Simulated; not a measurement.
A MoSe₂ bilayer, stacking AA', 6 atoms and 92 valence electrons in a cell of about 419 Å³, was run 10 times in a PAW code, each time on 4 threads of Intel(R) Xeon(R) 6975P-C (Granite Rapids) (shared host). The times are single readings and vary with the host's load.

```csv
run,k mesh,irreducible k,cutoff (eV),plane waves,bands,SCF iterations,wall time,peak host memory (GiB)
"relaxation, PBE-D3(BJ)",12×12×1,19,420,8237,56,55,?,?
"relaxation, r2SCAN+rVV10",12×12×1,19,500,10505,56,53,80 s,2.3
"bands, PBE",12×12×1,19,420,8333,51,8,?,?
"single point, r2SCAN",12×12×1,19,500,10505,51,9,?,?
"single point, HSE06",6×6×1,7,420,8333,51,27,?,?
"single point, PBE+SOC",12×12×1,19,420,8333,102,10,?,?
"single point, PBE0",6×6×1,7,420,8333,51,26,2.1 min,5
"single point, LDA",12×12×1,19,420,8333,51,9,5 s,1
"relaxation, PBE-D4",12×12×1,19,420,8237,56,36,17 s,1.1
"single point, Hartree-Fock",6×6×1,7,420,8333,51,44,2.8 min,5
```

Task: Estimate the missing times and memories.

Result:

| run | wall time | peak host memory (GiB) |
| --- | --- | --- |
| bands, PBE | 5.6 s | 1.1 |
| single point, PBE+SOC | 41 s | 3.1 |
| single point, r2SCAN | 9.7 s | 1.9 |
| relaxation, PBE-D3(BJ) | 31 s | 1.3 |
| single point, HSE06 | 2.1 min | 5 |

Only the levels marked +SOC include spin-orbit coupling.
